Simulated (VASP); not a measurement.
# CdO (I4/mmm) in VASP: notebook, part 2 of 2

VASP 6.6.1. Earlier steps stand in the parts before.

### Step 4. Band structure, PBE0

POSCAR

```
CdO                                     
1.0
    3.3991410689      0.0000000000      0.0000000000
    0.0000000000      3.3991410689      0.0000000000
    0.0000000000      0.0000000000      4.7547682016
  Cd              O             
     2     2
Direct
     0.0000000000000000    0.0000000000000000    0.0000000000000000
     0.5000000000000000    0.5000000000000000    0.5000000000000000
     0.5000000000000000    0.5000000000000000    0.0000000000000000
     0.0000000000000000    0.0000000000000000    0.5000000000000000
```

INCAR.step1

```
ALGO     = Normal         # electronic algorithm
EDIFF    = 1E-5           # SCF threshold, eV
ENCUT    = 520            # plane-wave cutoff, eV
GGA      = PE             # functional
ISIF     = 2              # what is computed and relaxed
ISMEAR   = 0              # smearing method
KPAR     = 4            
LASPH    = True           # aspherical terms in the spheres
LCHARG   = False          # write CHGCAR
LREAL    = False          # projectors in reciprocal space
LWAVE    = True           # write WAVECAR
NBANDS   = 26             # bands
NELM     = 80             # most SCF steps
PREC     = Accurate       # precision mode
SIGMA    = 0.02           # smearing width, eV
```

INCAR.step2

```
AEXX     = 0.25           # exact-exchange fraction
ALGO     = Normal         # electronic algorithm
EDIFF    = 1E-6           # SCF threshold, eV
ENCUT    = 520            # plane-wave cutoff, eV
GGA      = PE             # functional
HFRCUT   = -1           
ISIF     = 2              # what is computed and relaxed
ISMEAR   = 0              # smearing method
ISTART   = 1            
KPAR     = 4            
LASPH    = True           # aspherical terms in the spheres
LCHARG   = False          # write CHGCAR
LHFCALC  = True           # exact exchange
LREAL    = False          # projectors in reciprocal space
LWAVE    = False          # write WAVECAR
NBANDS   = 26             # bands
NELM     = 80             # most SCF steps
PREC     = Accurate       # precision mode
PRECFOCK = Normal       
SIGMA    = 0.02           # smearing width, eV
```

KPOINTS

```
k-points
0
Gamma
  5 5 4
```

KPOINTS_OPT

```
path GXMGZRAZ,XR,MA
8
line-mode
reciprocal
 0.0000000000  0.0000000000  0.0000000000  G
 0.0000000000  0.5000000000  0.0000000000  X

 0.0000000000  0.5000000000  0.0000000000  X
 0.5000000000  0.5000000000  0.0000000000  M

 0.5000000000  0.5000000000  0.0000000000  M
 0.0000000000  0.0000000000  0.0000000000  G

 0.0000000000  0.0000000000  0.0000000000  G
 0.0000000000  0.0000000000  0.5000000000  Z

 0.0000000000  0.0000000000  0.5000000000  Z
 0.0000000000  0.5000000000  0.5000000000  R

 0.0000000000  0.5000000000  0.5000000000  R
 0.5000000000  0.5000000000  0.5000000000  A

 0.5000000000  0.5000000000  0.5000000000  A
 0.0000000000  0.0000000000  0.5000000000  Z

 0.0000000000  0.5000000000  0.0000000000  X
 0.0000000000  0.5000000000  0.5000000000  R

 0.5000000000  0.5000000000  0.0000000000  M
 0.5000000000  0.5000000000  0.5000000000  A
```

On the command line:

```
$ cat potpaw_PBE.64/Cd/POTCAR potpaw_PBE.64/O/POTCAR > POTCAR
$ cp INCAR.step1 INCAR
$ mpirun -np 4 vasp_std > vasp.out
$ cp INCAR.step2 INCAR
$ mpirun -np 4 vasp_std > vasp.out
```

Wall time 39 min (4 MPI ranks of Intel Xeon 6975P-C (Granite Rapids), shared host); peak memory 0.25 GiB.

Results (log left out):

- Free energy: -21.1208 eV
- Pressure: -5.7 GPa
- Band gap on the k mesh: 1.47 eV
- Band gap along the path: 1.36 eV

Stress tensor (GPa, compression positive):
```
-5.97  0.00  0.00
 0.00 -5.97  0.00
 0.00  0.00 -5.26
```

Levels at the corners of the path, in eV from the valence-band top:
```csv
point,band 16,band 17,band 18,band 19,band 20,band 21
Γ,-1.17,-1.16,-1.16,1.36,6.06,10.98
X,-2.14,-0.19,-0.19,7.26,7.26,10.69
X,-2.14,-0.19,-0.19,7.26,7.26,10.69
M,-2.24,-2.15,-2.15,6.02,6.02,10.85
M,-2.24,-2.15,-2.15,6.02,6.02,10.85
Γ,-1.17,-1.16,-1.16,1.36,6.06,10.98
Γ,-1.17,-1.16,-1.16,1.36,6.06,10.98
Z,-1.54,-1.54,-1.54,5.58,5.58,13.05
Z,-1.54,-1.54,-1.54,5.58,5.58,13.05
R,-0.07,0.00,0.00,6.50,6.50,9.63
R,-0.07,0.00,0.00,6.50,6.50,9.63
A,-2.96,-1.88,-1.88,8.25,8.25,11.14
A,-2.96,-1.88,-1.88,8.25,8.25,11.14
Z,-1.54,-1.54,-1.54,5.58,5.58,13.05
X,-2.14,-0.19,-0.19,7.26,7.26,10.69
R,-0.07,0.00,0.00,6.50,6.50,9.63
M,-2.24,-2.15,-2.15,6.02,6.02,10.85
A,-2.96,-1.88,-1.88,8.25,8.25,11.14
```

Caveat: the PAW data sets were made with another functional, which shifts forces and pressure a little; the mesh misses the band edges, which the band path finds closer together.

### Step 5. Band structure, LDA

This run uses another cell than the first one, of 11.50 Å³/atom, 0.838 times its volume.

INCAR

```
ALGO = Normal ; EDIFF = 1E-6
ENCUT = 220 ; ISIF = 2
ISMEAR = 0 ; LASPH = True
LCHARG = False ; LREAL = False
LWAVE = False ; NBANDS = 26
NELM = 80 ; PREC = Accurate
SIGMA = 0.02
```

KPOINTS

```
k-points
0
Gamma
  3 3 2
```

POSCAR

```
CdO                                     
1.0
    3.3690445324      0.0000000000      0.0000000000
    0.0000000000      3.3690445324      0.0000000000
    0.0000000000      0.0000000000      4.0540749385
  Cd              O             
     2     2
Direct
     0.0000000000000000    0.0000000000000000    0.0000000000000000
     0.5000000000000000    0.5000000000000000    0.5000000000000000
     0.5000000000000000    0.5000000000000000    0.0000000000000000
     1.0000000000000000    0.0000000000000000    0.5000000000000000
```

KPOINTS_OPT, as its differences from that of step 4:

```diff
@@ -1,3 +1,3 @@
 path GXMGZRAZ,XR,MA
-8
+20
 line-mode
```

Potentials or basis: VASP PAW LDA potentials, release 64 (Cd, O).

On the command line:

```
$ cat potpaw_LDA.64/Cd/POTCAR potpaw_LDA.64/O/POTCAR > POTCAR
$ mpirun -np 1 vasp_std > vasp.out
```

OUTCAR:

```text
EDIFF = 1E-6
   ENCUT = 220
   ISIF = 2
   ISMEAR = 0
   LASPH = True
   LREAL = False
   NELM = 80
   PREC = Accurate

 ion  position               nearest neighbor table
   1  0.000  0.000  0.000-   4 2.03   4 2.03   3 2.38   3 2.38   3 2.38   3 2.38   2 3.13   2 3.13
                             2 3.13   2 3.13   2 3.13   2 3.13   2 3.13   2 3.13
   2  0.500  0.500  0.500-   3 2.03   3 2.03   4 2.38   4 2.38   4 2.38   4 2.38   1 3.13   1 3.13
                             1 3.13   1 3.13   1 3.13   1 3.13   1 3.13   1 3.13
   3  0.500  0.500  0.000-   2 2.03   2 2.03   1 2.38   1 2.38   1 2.38   1 2.38
   4  0.000  0.000  0.500-   1 2.03   1 2.03   2 2.38   2 2.38   2 2.38   2 2.38

  LATTYP: Found a simple tetragonal cell.
 ALAT       =     3.3690445324
 C/A-ratio  =     1.2033307662

  Lattice vectors:

 A1 = (   3.3690445324,   0.0000000000,   0.0000000000)
 A2 = (   0.0000000000,   3.3690445324,   0.0000000000)
 A3 = (   0.0000000000,   0.0000000000,   4.0540749385)

Analysis of symmetry for initial positions (statically):
[... 175 lines left out ...]
  energy without entropy =      -17.60542106  energy(sigma->0) =      -17.60671493

 E-fermi :   2.9549     XC(G=0): -12.8554

 val. band max:        2.9386457591   @ k =   0.3333   0.0000   0.5000
 cond. band min:       6.0314474714   @ k =   0.3333   0.0000   0.0000
 fundamental gap:      3.0928017123
 Fermi energy:         2.9549141560

 k-point     1 :       0.0000    0.0000    0.0000
  band No.  band energies     occupation
      1     -16.1124      2.00000
      2     -15.3238      2.00000
      3      -4.6656      2.00000
      4      -4.3691      2.00000
      5      -4.3691      2.00000
      6      -4.0168      2.00000
[... 163 lines left out ...]
     25      17.7517      0.00000
     26      17.7517      0.00000

------------------------ aborting loop because EDIFF is reached ----------------------------------------

  FORCE on cell =-STRESS in cart. coord.  units (eV):
  Direction    XX          YY          ZZ          XY          YZ          ZX
  --------------------------------------------------------------------------------------
  -------------------------------------------------------------------------------------
  Total      -41.6821220    -41.6821220    -26.9587230      0.0000000     -0.0000000     -0.0000000
  in kB    -1451.2930886  -1451.2930886   -938.6520306      0.0000000     -0.0000000     -0.0000000
  external PRESSURE =   -1280.4127359 kB  Pullay stress =       0.0000000 kB

 VOLUME and BASIS-vectors are now :
 -----------------------------------------------------------------------------
  energy-cutoff  :      220.00
  volume of cell :       46.02
      direct lattice vectors                 reciprocal lattice vectors
     3.369044532  0.000000000  0.000000000     0.296820060  0.000000000  0.000000000
     0.000000000  3.369044532  0.000000000     0.000000000  0.296820060  0.000000000
     0.000000000  0.000000000  4.054074939     0.000000000  0.000000000  0.246665396

 POSITION                                       TOTAL-FORCE (eV/Angst)
 -----------------------------------------------------------------------------------
      0.00000      0.00000      0.00000         0.000000     -0.000000      0.000000
      1.68452      1.68452      2.02704        -0.000000      0.000000     -0.000000
      1.68452      1.68452      0.00000         0.000000     -0.000000      0.000000
      0.00000      0.00000      2.02704         0.000000     -0.000000      0.000000
 -----------------------------------------------------------------------------------
    total drift:                                0.000000      0.000000      0.000000

  FREE ENERGIE OF THE ION-ELECTRON SYSTEM (eV)
  ---------------------------------------------------
  free  energy   TOTEN  =       -17.6080087961 eV

  energy  without entropy=      -17.6054210552  energy(sigma->0) =      -17.60671493
```

stdout:

```text
POSCAR found type information on POSCAR CdO
 POSCAR found :  2 types and       4 ions
 scaLAPACK will be used
 LDA part: xc-table for (Slater(with rela. corr.)+CA(PZ))
 , standard interpolation
 POSCAR, INCAR and KPOINTS ok, starting setup
 FFT: planning ... GRIDC
 FFT: planning ... GRID_SOFT
 FFT: planning ... GRID
 WAVECAR not read
 entering main loop
 Start KPOINTS_OPT (optional k-point list driver)
k-point batch [1-6\180]
k-point batch [7-12\180]
k-point batch [13-18\180]
k-point batch [19-24\180]
k-point batch [25-30\180]
k-point batch [31-36\180]
[... 22 lines left out ...]
k-point batch [169-174\180]
k-point batch [175-180\180]
```

Wall time 12 s (1 thread of AMD EPYC 9R14 (Zen 4), shared host); peak memory 0.09 GiB.

The run converged, but a check on its numbers failed (symmetry, net force, bounds or a known fault of this set-up), so they aren't taken as properties of the crystal.

Caveat: the k mesh is coarse (spacing up to 0.77 Å⁻¹), so the values aren't converged; the cutoff lies under the usual one of these potentials, so the numbers hold a large basis-set error; the pressure on the cell as given is tens of GPa.
